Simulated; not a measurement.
Computed with an electronic-structure code, DFT PBE, scalar-relativistic, plane waves, PAW. All cells share a 420 eV cutoff and Γ-centred k meshes spaced about 0.3 Å⁻¹ or finer (0.25 for metals, 2π included). No spin polarisation.

Temperature and zero-point effects are left out.

Two relaxed structures of GaSi2S2:

A.

```
CELL_PARAMETERS angstrom
3.59999 0.00000 0.00000
-1.80000 3.11768 0.00000
0.00000 0.00000 22.94018
ATOMIC_POSITIONS crystal
Ga 0.66667 0.33333 0.87484
Ga 0.33333 0.66667 0.12516
Si 0.33333 0.66667 0.01990
Si 0.66667 0.33333 0.98010
Si 0.33333 0.66667 0.35182
Si 0.66667 0.33333 0.64818
S 0.33333 0.66667 0.82721
S 0.66667 0.33333 0.17279
S 0.66667 0.33333 0.40629
S 0.33333 0.66667 0.59371
```

B.

```
CELL_PARAMETERS angstrom
3.92564 0.00000 0.00000
-1.96282 3.39970 0.00000
0.00000 0.00000 7.81713
ATOMIC_POSITIONS crystal
Ga 0.00000 0.00000 0.00000
Si 0.66667 0.33333 0.54774
Si 0.33333 0.66667 0.45226
S 0.66667 0.33333 0.82538
S 0.33333 0.66667 0.17462
```

**Question.** Which is lower in energy, and by how much?

**Answer.** B is lower, by 26 meV/atom. A has space group P-3m1 (No. 164), 25.7 Å³/atom and a gap of 0.66 eV on its mesh; B has space group P-3m1 (No. 164), 20.9 Å³/atom and no gap. The shortest distance is 2.27 Å (Si–Si) in A and 2.17 Å (Si–S) in B. A and B both hold Si–Si nets. In A, Ga has 3 S at 2.35 Å and 1 Si at 2.41 Å; Si on its first site has 3 Si at 2.27 Å and 1 Ga at 2.41 Å; S on its first site is surrounded by 3 Ga at 2.35 Å; 2 more sites not described. In B, Ga is surrounded by 6 S at 2.65 Å; Si has 1 S at 2.17 Å and 3 Si at 2.39 Å; S has 1 Si at 2.17 Å and 3 Ga at 2.65 Å. Both come from trial cells of a structure search.

The k mesh leaves some 4 meV/atom of noise in the energy of each metallic cell. Weakly bound directions are ill-defined at this level, which has no dispersion term (P-3m1 at 25.7 Å³/atom), and this can change margins and order among such cells. Kohn–Sham gaps at this level usually fall short of measured ones. In P-3m1 at 20.9 Å³/atom an odd number of electrons in the primitive cell allows no gap without spin; a larger cell or a magnetic state could open one. With atoms moved at random, A and B came back.

Wall time of the runs, where recorded: PBE cell relaxation (2 runs, 5 to 10 atoms), 46 to 59 s each on one thread; PBE phonon run, 4.3 min on 3 threads. They ran on AMD EPYC 7R43 (Zen 3). Launch command of the longest: `dft run input.yaml --threads 3 --pin off --max-ram 7680MiB --backend cpu --events-out ev --progress --plain --runs-dir out`. The times give a sense of scale, and aren't a controlled comparison. The hosts were shared, and the program was a development build.
